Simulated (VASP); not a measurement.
TlF:

```
Tl F
1.0
     4.66926    0.00000    0.00000
    -2.33463    4.04369    0.00000
     0.00000    0.00000    5.53676
Tl F
2 2
Direct
  0.33333 0.66667 0.93728
  0.66667 0.33333 0.43728
  0.33333 0.66667 0.43772
  0.66667 0.33333 0.93772
```

The cell was built by a generator and needn't be a form met in nature.

The cell isn't the ideal one: epitaxial_xy strain +1.1%.

Base run:

```yaml
Program: VASP 6.6.1
Functional: PBE
Potentials_or_basis: VASP PAW PBE potentials, release 64 (Tl_d, F)
Cutoff: 520 eV
k_mesh: 6 × 6 × 6
Occupations: fermi-dirac, width 0.02 eV
Spin: no spin polarisation
```

Its results: band gap on the k mesh 2.98 eV, indirect (least direct gap 3.18 eV); pressure 1.2 GPa.

**Question.** The run is repeated on the same cell with these changes: functional from PBE to r2SCAN; occupations from fermi-dirac, width 0.02 eV to gaussian, width 0.01 eV. What comes out?

**Answer.** Band gap on the k mesh 3.25 eV, indirect (least direct gap 3.44 eV); pressure -0.5 GPa.

Caveats: spin-orbit coupling is left out, which as a rule narrows the gap of such compounds by several tenths of an eV; the PAW data sets were made with another functional, which shifts forces and pressure a little (some runs).

A k mesh can miss the band edges.

Not every run made on this cell is shown here.

Wall-clock times with 4 atoms in the input: PBE single point, 56 s; r2SCAN single point, 3.5 min. They ran on one MPI rank of Intel Xeon Platinum 8259CL (Skylake/Cascade Lake). Launch command: `mpirun -np 1 vasp_std > vasp.out`. This isn't a like-for-like benchmark. The hosts were shared, so the times are rough.
